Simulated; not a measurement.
LiNdSi: phonons across the zone

Computed with DFT PBE, scalar-relativistic, plane waves, PAW, and for the lanthanide a 4f-in-core norm-conserving potential. Settings: 660 eV plane-wave cutoff, Γ-centred 12×12×6 mesh, Fermi-Dirac smearing of 0.15 eV. No spin polarisation. Phonons by linear response, acoustic sum rule imposed.

The cell, relaxed at this level:
```
Li Nd Si
1.0
     4.46430    0.00000    0.00000
    -2.23215    3.86620    0.00000
     0.00000    0.00000    7.50811
Li Nd Si
2 2 2
Direct
  0.66667 0.33333 0.25000
  0.33333 0.66667 0.75000
  0.00000 0.00000 0.50000
  0.00000 0.00000 0.00000
  0.33333 0.66667 0.25000
  0.66667 0.33333 0.75000
```

It was reached by relaxing an invented guess, and it needn't be the stable form of this composition. In a metal, frequencies and elastic constants depend on the k mesh and the smearing, soft modes and shear constants most. The q mesh is coarse, so values between its points are rough.

Force constants from linear response on a 2×2×1 q mesh.

Question: Is the structure dynamically stable on this mesh?

Answer: No: at q = (0.000, -0.500, 0.000) a mode is imaginary, 43i cm⁻¹.

Question: Give the frequencies (cm⁻¹; i marks imaginary ones) at the irreducible q points, in fractions of the reciprocal vectors.

Answer:
```json
{"q": "0.000 0.000 0.000", "star": "1", "frequencies": "0 0 0 49 85 85 142 167 180 180 185 185 237 239 436 436 438 438"}
{"q": "0.000 -0.500 0.000", "star": "3", "frequencies": "43i 81 86 87 109 116 124 150 190 199 221 238 239 261 423 432 433 434"}
```

The lanthanide is trivalent by construction, without f bands, f moments or other valences.

The PBE phonon run behind this needed 59 min on one thread of Intel Xeon at 2.7 GHz, with a peak memory of 2.4 GiB. The command was `dft run input.yaml --threads 1 --pin off --max-ram 2560MiB --backend cpu --events-out ev --progress --plain --runs-dir out`. The host was shared, so the time is rough. The program was a development build.
